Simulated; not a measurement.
# Calculated with an electronic-structure code: MnN, relaxation

Input:

```yaml
crystal:
  lattice:
    - [4.24942496, 2.12471248, 2.12471248]
    - [2.12471248, 4.24942496, 2.12471248]
    - [2.12471248, 2.12471248, 4.24942496]
  atoms:
    - { symbol: Mn, position: [0.0, 0.0, 0.0], spin: 3.8 }
    - { symbol: Mn, position: [0.5, 0.5, 0.5], spin: 3.8 }
    - { symbol: "N", position: [0.25, 0.25, 0.25], spin: -0.3 }
    - { symbol: "N", position: [0.75, 0.75, 0.75], spin: -0.3 }
kpoints:
  mp_grid: { grid: [7, 7, 7], shift: [0, 0, 0] }
magnetization:
  spin_polarized: true
scf:
  occupations: { method: tetrahedron }
  convergence: { dr2_threshold: 1.0e-11 }
hamiltonian:
  pseudopotentials: { kind: paw }
  xc: pbe
  hubbard:
    sites: [{ species: Mn, l: d, u_eff: 4.98 }]
    projectors: all-electron-ortho-atomic
basis:
  ecutwfc: 420
output:
  forces: true
  stress: true
  eigenvalues: true
relax:
  max_steps: 40
  cell: {}
```

Run with:

```bash
dft run input.yaml --threads 1 --pin off --max-ram 2560MiB --backend cpu --events-out ev --progress --plain --runs-dir out
```

Origin of the cell: a known structure type with other elements, at an estimated volume, so it need not be a known compound.

Output (shortened):

```
Warning: relax: with tetrahedron occupations the Hellmann–Feynman forces and the energy need not agree along the walk (scf.occupations.method in the input reference, under Limitations); prefe […]
Warning: output.forces, output.stress, relax.cell or npt_langevin: where a Kohn–Sham band that disperses or a degenerate level is filled in part under the method tetrahedron, the forces or th […]
basis.fft_grid_basis auto: the FFT boxes are laid along the combinations [[1, 0, -1], [0, 1, -1], [0, 0, 1]] of the cell's own vectors, 3.005, 3.005 and 5.204 Å long. The dense box has 24×24×36 points. […]
Mn: projections on atomic orbitals take those of the free atom [Ne] 3s2 3p6 3d5 4s2, of charge +0.00 (hamiltonian.pseudopotentials.projection_atoms); the dataset's partial waves leave at most […]
N: projections on atomic orbitals take those of the free atom [He] 2s2 2p3, of charge +0.00 (hamiltonian.pseudopotentials.projection_atoms); the dataset's partial waves leave at most 9.3e-9 o […]
Pseudopotentials: kind: paw
Pseudopotential: Mn, paw, valence charge 15, recommended cutoff 420 eV (normal), Mn.paw
Pseudopotential: N, paw, valence charge 5, recommended cutoff 420 eV (normal), N.paw
Functional definition: PBE
  exchange = pbe_x(kappa = kappa, mu = beta*pi^2/3)
  correlation = pbe_c(beta = beta)
Crystal: 4 atoms, lattice volume = 38.367 Å³
[… 12 lines left out …]
Starting moments: Σ|m| = 8.2 μB on 4 of 4 sites
Functional: x = pbe(κ = 0.804, μ = 0.219515), c = pbe(β = 0.066725)
SCF iter   1: F=—  HF=-8560.764275 eV  Δρ=8.44e-2  dr2=1.22e0  dr2_m=1.16e0  M=8.000 μB ∫|m|=8.883 μB
SCF iter   2: F=—  HF=-8560.833345 eV  Δρ=2.16e-2  dr2=4.79e-1  dr2_m=9.76e-3  M=8.000 μB ∫|m|=8.996 μB  defer=1
SCF iter   3: F=—  HF=-8561.245778 eV  Δρ=1.01e-2  dr2=1.12e-1  dr2_m=1.27e-3  M=8.000 μB ∫|m|=9.008 μB  defer=4
SCF iter   4: F=—  HF=-8561.496360 eV  Δρ=5.32e-3  dr2=1.63e-2  dr2_m=2.65e-4  M=8.000 μB ∫|m|=9.016 μB  defer=10
SCF iter   5: F=—  HF=-8561.618249 eV  Δρ=1.84e-3  dr2=1.19e-3  dr2_m=2.65e-4  M=8.000 μB ∫|m|=9.025 μB  defer=13
SCF iter   6: F=—  HF=-8561.671675 eV  Δρ=7.79e-4  dr2=2.51e-4  dr2_m=3.20e-5  M=8.000 μB ∫|m|=9.035 μB  defer=14
SCF iter   7: F=—  HF=-8561.699745 eV  Δρ=2.52e-4  dr2=2.51e-5  dr2_m=4.54e-6  M=8.000 μB ∫|m|=9.038 μB  defer=16
SCF iter   8: F=—  HF=-8561.713855 eV  Δρ=2.41e-4  dr2=1.43e-5  dr2_m=9.36e-6  M=8.000 μB ∫|m|=9.040 μB  defer=19
SCF iter   9: F=—  HF=-8561.727680 eV  Δρ=3.56e-4  dr2=1.13e-4  dr2_m=2.72e-6  M=8.000 μB ∫|m|=9.043 μB  defer=19
SCF iter  10: F=—  HF=-8561.727760 eV  Δρ=8.23e-5  dr2=2.13e-6  dr2_m=1.32e-6  M=8.000 μB ∫|m|=9.044 μB  defer=20
SCF iter  11: F=—  HF=-8561.727753 eV  Δρ=2.49e-5  dr2=3.35e-7  dr2_m=4.86e-8  M=8.000 μB ∫|m|=9.044 μB  defer=20
SCF iter  12: F=—  HF=-8561.727752 eV  Δρ=8.95e-6  dr2=5.91e-8  dr2_m=4.03e-9  M=8.000 μB ∫|m|=9.044 μB  defer=20
SCF iter  13: F=—  HF=-8561.727753 eV  Δρ=1.77e-6  dr2=2.23e-9  dr2_m=7.16e-11  M=8.000 μB ∫|m|=9.044 μB  defer=20
SCF iter  14: F=—  HF=-8561.727753 eV  Δρ=9.01e-7  dr2=7.82e-10  dr2_m=1.15e-11  M=8.000 μB ∫|m|=9.044 μB  defer=20
SCF iter  15: F=—  HF=-8561.727753 eV  Δρ=3.60e-7  dr2=4.96e-11  dr2_m=5.81e-12  M=8.000 μB ∫|m|=9.044 μB  defer=20
SCF iter  16: F=-8561.727753 eV  HF=-8561.727753 eV  Δρ=5.11e-8  dr2=1.16e-12  dr2_m=9.83e-14  M=8.000 μB ∫|m|=9.044 μB
SCF iter  17: F=-8561.727753 eV  HF=-8561.727753 eV  Δρ=4.33e-9  dr2=9.36e-15  dr2_m=6.43e-16  M=8.000 μB ∫|m|=9.044 μB
SCF iter  18: F=-8561.727753 eV  HF=-8561.727753 eV  Δρ=3.26e-10  dr2=8.69e-17  dr2_m=1.21e-17  M=8.000 μB ∫|m|=9.044 μB
relax step   1: F+E_penalty+E_count = -8561.727753 eV  Δ(F+E_penalty+E_count) = +0.000e0 eV  max|allowed force component| = 0.0 eV/Å  Δτ_max = 0.0000 Å  P = +18.364 GPa  Ω = 38.367 Å³  (18 SCF iters, accepted)
relax step   2: F+E_penalty+E_count = -8561.890422 eV  Δ(F+E_penalty+E_count) = -1.627e-1 eV  max|allowed force component| = 0.0 eV/Å  Δτ_max = 0.0000 Å  P = +7.039 GPa  Ω = 40.458 Å³  energy […]
relax step   3: F+E_penalty+E_count = -8561.924878 eV  Δ(F+E_penalty+E_count) = -3.446e-2 eV  max|allowed force component| = 0.0 eV/Å  Δτ_max = 0.0000 Å  P = +0.963 GPa  Ω = 41.877 Å³  energy […]
relax step   4: F+E_penalty+E_count = -8561.925689 eV  Δ(F+E_penalty+E_count) = -8.106e-4 eV  max|allowed force component| = 0.0 eV/Å  Δτ_max = 0.0000 Å  P = -0.006 GPa  Ω = 42.129 Å³  energy […]
relax step   5: F+E_penalty+E_count = -8561.943396 eV  Δ(F+E_penalty+E_count) = -1.771e-2 eV  max|allowed force component| = 0.0 eV/Å  Δτ_max = 0.0000 Å  P = +0.519 GPa  Ω = 42.129 Å³  stress off target by 5.33e-1 GPa […]
relax step   6: F+E_penalty+E_count = -8561.943633 eV  Δ(F+E_penalty+E_count) = -2.367e-4 eV  max|allowed force component| = 0.0 eV/Å  Δτ_max = 0.0000 Å  P = +0.018 GPa  Ω = 42.268 Å³  energy […]
relax step   7: F+E_penalty+E_count = -8561.944003 eV  Δ(F+E_penalty+E_count) = -3.697e-4 eV  max|allowed force component| = 0.0 eV/Å  Δτ_max = 0.0000 Å  P = +0.022 GPa  Ω = 42.268 Å³  stress off target by 2.44e-2 GPa […]
SCF 1 converged in 16 iterations: F = -8561.944003 eV  dr2 = 1.06e-12
a single-point calculation of the run's input, under the relaxation's own `scf.mixing.negative_modes` where the relaxation goes by `scf.lower_state_search: light` itself or types `scf.max_ite […]
SCF converged after 6 iterations
Stability not checked: this state was not tested for a lower state beside it, because cold or Methfessel-Paxton smearing, or corrected tetrahedra, fill the levels in a way that the test cannot read (fill_not_monotonic; […]
Magnetization: 8.0000 μB (24.0000 up, 16.0000 down)
Absolute magnetization: 9.5169 μB (∫|ρ↑−ρ↓|, with the PAW one-centre terms)
Spin contamination: 0.6424 ħ² per cell (⟨S²⟩ above its minimum at these occupations)
Per-site moments (μB) at R_I (Å): [(3.934654, 0.905192), (3.934654, 0.905192), (-0.362095, 0.905192), (-0.362095, 0.905192)]
Free energy (F): -8561.944003 eV
Harris-Foulkes:  -8561.944003 eV  (|F-HF|=0.00e0)
Internal energy: -8561.943647 eV  (E = F + TS)
E sigma→0 (E₀):  -8561.944003 eV
Entropy (-TS):   -0.000356 eV (-0.089 meV/atom)
Fermi energy:    13.416443 eV
--- Per-component energies (eV) ---
  E_band       = -498.309002
  E_kinetic    = 851.036723
  E_local      = -4171.788645  (includes V_loc(G=0)·N_el)
  E_nonlocal   = 589.676526
  E_hartree    = 1666.163147
  E_xc         = -342.470160
  E_vxc        = -436.947383  (∫ρ·V_xc dr)
  E_hubbard    = 2.950713  (on-site DFT+U / exact-exchange correction)
  E_vhub       = -19.941053  (the Hubbard potential's part of the band-sum identity)
  E_paw        = -2860.478848  (= ΣΔE_a)
  E_vpaw       = -642.671594  (= ΣTr[D̂ρ^β])
  E_aug_tail   = 0.000164  (compensation charges beyond the density's cutoff)
  E_ewald      = -4297.033265
  E_smearing   = -0.000356  (= −TS)
  Σ components = -8561.944003   (vs F -8561.944003, Δ=0.00e0)
--- Forces (eV/Å), atoms counted from 1 ---
  atom   1  Mn     0.000000    -0.000000     0.000000
  atom   2  Mn     0.000000    -0.000000     0.000000
  atom   3  N      0.000000     0.000000    -0.000000
  atom   4  N      0.000000    -0.000000    -0.000000
  max |Σ_I F_I| component: 0.0 eV/Å
--- Stress (GPa, compression-positive) ---
        0.021958      -0.002477      -0.002477
       -0.002477       0.021958      -0.002477
       -0.002477      -0.002477       0.021958
  P = ⅓ Tr σ = 0.0220 GPa (0.220 kbar)
--- Relaxed structure (5 steps of the walk, 5 accepted, 2 SCFs on fresh bases) ---
  F+E_penalty+E_count = -8561.944003 eV   max|allowed force component| = 0.0 eV/Å   (the final SCF, on the basis selected at the relaxed cell)
  cell:  # Å, volume = 42.2679 Å³
    - [4.387613, 2.192609, 2.192609]
    - [2.192609, 4.387613, 2.192609]
    - [2.192609, 2.192609, 4.387613]
  atoms:
    - { symbol: Mn, position: [0.0, 0.0, 0.0] }
    - { symbol: Mn, position: [0.500000, 0.500000, 0.500000] }
    - { symbol: N, position: [0.250000, 0.250000, 0.250000] }
    - { symbol: N, position: [0.750000, 0.750000, 0.75] }
```

Caveats: forces and stress under tetrahedra may miss the slope of the energy; one start, so the magnetic state may not be the lowest; the end state was compared with a single point and may differ; the k mesh is coarse if the cell is a metal; the relaxation held the start's symmetry, so the end may be a saddle point.

The run took 27 s of wall time on 1 CPU thread(s) of a shared host, from the program's own first density.
